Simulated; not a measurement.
**Relaxation: TlS**

Input:

```yaml
crystal:
  lattice:
    - [0.0, 2.998616, 2.998616]
    - [2.998616, 0.0, 2.998616]
    - [2.998616, 2.998616, 0.0]
  atoms:
    - { symbol: Tl, position: [0.0, 0.0, 0.0] }
    - { symbol: S, position: [0.25, 0.25, 0.25] }
  symmetry: { tolerance: 0.0003 }
kpoints:
  mp_grid: { grid: [10, 10, 10], shift: [0, 0, 0] }
magnetization:
  spin_polarized: false
scf:
  occupations: { method: gaussian, width: 0.0693 }
  lower_state_search: "off"
hamiltonian:
  pseudopotentials: { kind: paw }
  xc: pbe
basis:
  ecutwfc: 420
  fft_grid_basis: typed
relax:
  max_steps: 80
  cell: { p_target: 0.0 }
output:
  forces: true
  stress: true
  eigenvalues: true
  bader: true
  populations: true
  elf: true
  write_potential: true
  volumetric_format: npy
  dos:
    e_range: [-12, 8]
    de: 0.05
    projected: { site_lists: { S: [S], Tl: [Tl] } }
checkpoint:
  read: saved_state
```

Launch command:

```bash
dft run input.yaml --threads 2 --pin off --max-ram 3584MiB --backend cpu --events-out ev --progress --plain --runs-dir out
```

Origin of the cell: a known structure type with other elements, at an estimated volume, so it need not be a known compound.

The saved state is a converged single point of the same cell.

Steps («new basis» is an SCF on plane waves selected anew at the same cell):

```
step  ΔF (meV/atom)  max force component (eV/Å)  P (GPa)  volume (Å³)  SCF iterations   step was
   1            0.0                       0.000    11.90        53.93               5   accepted
   2         -181.3                       0.000     3.23        62.20               5   accepted
   3         -204.6                       0.000     0.92        65.97               5   accepted
   4         -207.0                       0.000     0.12        67.61               4   accepted
   5         -207.1                       0.000     0.00        67.86               4   accepted
   6         -208.3                       0.000     0.02        67.86               6  new basis
```

The starting structure.

Space group F-43m (No. 216); the run's cell has a = 4.241 Å, b = 4.241 Å, c = 4.241 Å, α = 60.00°, β = 60.00°, γ = 60.00°. Shortest distances: S–Tl 2.60 Å.

The relaxed structure.

Space group F-43m (No. 216); the run's cell has a = 4.578 Å, b = 4.578 Å, c = 4.578 Å, α = 60.00°, β = 60.00°, γ = 60.00°. Shortest distances: S–Tl 2.80 Å.

```yaml
crystal:
  lattice:
    - [0.00000, 3.23731, 3.23731]
    - [3.23731, 0.00000, 3.23731]
    - [3.23731, 3.23731, 0.00000]
  atoms:
    - { symbol: Tl, position: [0.00000, 0.00000, 0.00000] }
    - { symbol: S, position: [0.25000, 0.25000, 0.25000] }
```

| Item | Value |
| --- | --- |
| Free energy lowered by | 208.3 meV/atom |
| Volume change | 25.83 % |
| Final pressure | 0.02 GPa |
| Relaxation steps listed | 6 |

Caveats: no moments, though an odd count or open d shells may carry them; no spin-orbit coupling, though heavy elements are present; the relaxation held the start's symmetry, so the end may be a saddle point.

Time: 31 s on 2 threads of Arm Neoverse N1 (shared host), peak memory 0.39 GiB, from a saved density.
